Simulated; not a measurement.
# Deforming FeP

```
CELL_PARAMETERS angstrom
0.00000 2.34567 2.34567
2.34567 0.00000 2.34567
2.34567 2.34567 0.00000
ATOMIC_POSITIONS crystal
Fe 0.00000 0.00000 0.00000
P 0.50000 0.50000 0.50000
```

Atoms are numbered in the order listed.

The structure comes from a relaxation in the same program, started in the rocksalt type, and has space group Fm-3m. Whether it is a known phase or the ground state wasn't checked.

Other magnetic orders may lie lower; this is the state that the run reached.

These are results of DFT, PBE, all-electron LAPW, scalar-relativistic, not measurements.

Sampling and basis: a Γ-centred 13×13×13 k mesh, Fermi–Dirac smearing of 0.05 eV, basis error target 1 meV/atom, spin-polarised from start moments Fe1 3 μB.

The unchanged cell is at 0.06 GPa.

In a metal, stresses and small energies carry noise from the k mesh.

x, y and z are the Cartesian axes of the cell as listed; fractional coordinates follow a strain, and an engineering shear is twice the off-diagonal strain component.

(1) With this change (xy engineering shear strain of -1 %), what becomes of the energy and stress and moment?

With equal xy, yz and zx engineering shear strains of +3 %: energy change -2 meV/atom; stress change (xx, yy, zz, yz, xz, xy) -0.37, -0.37, -0.37, 0.60, 0.60, 0.60 GPa, compression positive; moment 1.79 → 1.74 μB.

Answers

(1) Energy change under 1 meV/atom; stress change (xx, yy, zz, yz, xz, xy) -0.01, -0.01, -0.02, 0.00, 0.00, -0.20 GPa, compression positive; moment 1.79 → 1.79 μB.

Time and hardware: 3 timed runs behind this (inputs of 2 atoms) needed 46 s to 2 min of wall time each, on one thread (processor not recorded). The program was a development build.
